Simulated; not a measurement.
The calculation used DFT PBE, scalar-relativistic, plane waves, PAW. Several structures of Na2Ta2AlSi from a search were relaxed, and the powder pattern of one of them was computed from 10° to 70° in 2θ (λ = 1.5406 Å).

Cu Kα1 powder pattern (kinematic, no thermal factors).
```tsv
2θ (°)	relative intensity
15.65	100
23.56	14
26.36	3
29.75	32
31.59	14
34.72	58
35.85	34
36.75	81
39.33	18
40.80	38
43.35	30
47.65	24
48.52	6
51.60	21
52.28	16
54.27	17
54.62	2
55.12	22
56.90	1
57.47	6
60.70	9
61.51	2
61.78	8
63.17	16
63.70	20
67.78	18
```

Task: Which structure gives it?
A.

```cif
data_structure
_symmetry_space_group_name_H-M 'P-4m2'
_symmetry_Int_Tables_number 115
_cell_length_a 3.5395
_cell_length_b 3.5395
_cell_length_c 11.3183
_cell_angle_alpha 90.000
_cell_angle_beta 90.000
_cell_angle_gamma 90.000
_cell_volume 141.79
loop_
_atom_site_label
_atom_site_type_symbol
_atom_site_symmetry_multiplicity
_atom_site_Wyckoff_symbol
_atom_site_fract_x
_atom_site_fract_y
_atom_site_fract_z
_atom_site_occupancy
Na1 Na 2 g 0.50000 0.00000 0.75543 1
Ta1 Ta 2 g 0.50000 0.00000 0.45631 1
Al1 Al 1 b 0.50000 0.50000 0.00000 1
Si1 Si 1 a 0.00000 0.00000 0.00000 1
```

B.

```cif
data_structure
_symmetry_space_group_name_H-M 'P-3m1'
_symmetry_Int_Tables_number 164
_cell_length_a 4.4860
_cell_length_b 4.4860
_cell_length_c 6.9650
_cell_angle_alpha 90.000
_cell_angle_beta 90.000
_cell_angle_gamma 120.000
_cell_volume 121.39
loop_
_atom_site_label
_atom_site_type_symbol
_atom_site_symmetry_multiplicity
_atom_site_Wyckoff_symbol
_atom_site_fract_x
_atom_site_fract_y
_atom_site_fract_z
_atom_site_occupancy
Na1 Na 2 d 0.33333 0.66667 0.84895 1
Ta1 Ta 2 d 0.33333 0.66667 0.40691 1
Al1 Al 1 a 0.00000 0.00000 0.00000 1
Si1 Si 1 b 0.00000 0.00000 0.50000 1
```

C.

```cif
data_structure
_symmetry_space_group_name_H-M 'P4mm'
_symmetry_Int_Tables_number 99
_cell_length_a 3.6352
_cell_length_b 3.6352
_cell_length_c 8.3788
_cell_angle_alpha 90.000
_cell_angle_beta 90.000
_cell_angle_gamma 90.000
_cell_volume 110.72
loop_
_atom_site_label
_atom_site_type_symbol
_atom_site_symmetry_multiplicity
_atom_site_Wyckoff_symbol
_atom_site_fract_x
_atom_site_fract_y
_atom_site_fract_z
_atom_site_occupancy
Na1 Na 2 c 0.50000 0.00000 0.99129 1
Ta1 Ta 1 b 0.50000 0.50000 0.60620 1
Ta2 Ta 1 a 0.00000 0.00000 0.41033 1
Al1 Al 1 b 0.50000 0.50000 0.28464 1
Si1 Si 1 a 0.00000 0.00000 0.71626 1
```

Result: A. Its strongest line, at 2θ = 15.65°, has d = λ/(2 sin θ) = 5.659 Å and is the (0 0 2) reflection of the conventional P-4m2 cell with a = 3.539 Å, c = 11.318 Å. The others have their strongest lines at 10.6° (P4mm); 12.7° (P-3m1). In energy it lies 399 meV/atom above the lowest of those shown.

These are computed cells and needn't be stable.

Time and hardware: 3 of the runs behind this (PBE cell relaxation; inputs of 6 atoms) took 94 s to 2.3 min of wall time each, on one thread of Arm Neoverse V2. Launch command: `dft run input.yaml --threads 1 --pin off --max-ram 2560MiB --backend cpu --events-out ev --progress --plain --runs-dir out`. The hosts were shared, so the times are rough. The program was a development build.
